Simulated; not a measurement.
LaGaO3 built on the cubic perovskite prototype, relaxed with r2SCAN: it is cubic, Pm-3m (No. 221); conventional cell a = 3.878 Å, 11.67 Å³ an atom. Around La lie 12 O at 2.74 Å; around Ga lie 6 O at 1.94 Å; around O lie 2 Ga at 1.94 Å and 4 La at 2.74 Å. The cell was then strained (x, y and z are the cube axes), with the atoms relaxed again; stress is positive in compression. These are computed values for a spin-unpolarised cell that may be hypothetical; none is a measurement.

- Uniaxial -2.0 % along x, other directions held: r2SCAN's stress changes by +7.51 GPa along the strain and +2.74 GPa across it.
- Epitaxial strain of +1.5 % in the (001) plane: the free normal strain is -1.08 % and the in-plane stress changes by -5.22 GPa.

Task: Estimate C₁₁, C₁₂ and the bulk modulus from the uniaxial step.

Result: With compression positive, C₁₁ ≈ −Δσ∥/ε = (-7.51)/(-0.0200) = 376 GPa and C₁₂ ≈ (-2.74)/(-0.0200) = 137 GPa; B = (C₁₁ + 2C₁₂)/3 = 216 GPa. A one-sided step carries third-order terms: it reads high by some per cent.

Task: What do the film's normal strain and stress say about the elastic constants?

Result: ε⊥/ε∥ = (-0.0108)/(+0.0150) = -0.72, which linear elasticity sets to −2C₁₂/C₁₁ = -0.73 from the uniaxial step. The biaxial modulus is M = −Δσ/ε∥ = 348 GPa (C₁₁ + C₁₂ − 2C₁₂²/C₁₁ = 413 GPa).

Task: How much elastic energy does the film store, with 11.67 Å³ an atom?

Result: u = M ε∥² = −Δσ ε∥ = +5.22 × (+0.0150) = 0.0783 GPa, and 1 GPa Å³ is 6.2415 meV: 5.70 meV an atom. The total energies of the two runs differ by 5.81 meV an atom.

Timing: 3 timed runs behind this (r2SCAN single point; inputs of 5 atoms) took 16 to 18 s of wall time each, on 2 threads (processor not recorded). Launch command: `dft run input.yaml --threads 2 --pin off --max-ram 2211MiB --backend cpu --events-out ev --progress --plain --runs-dir out`. The program was a development build.
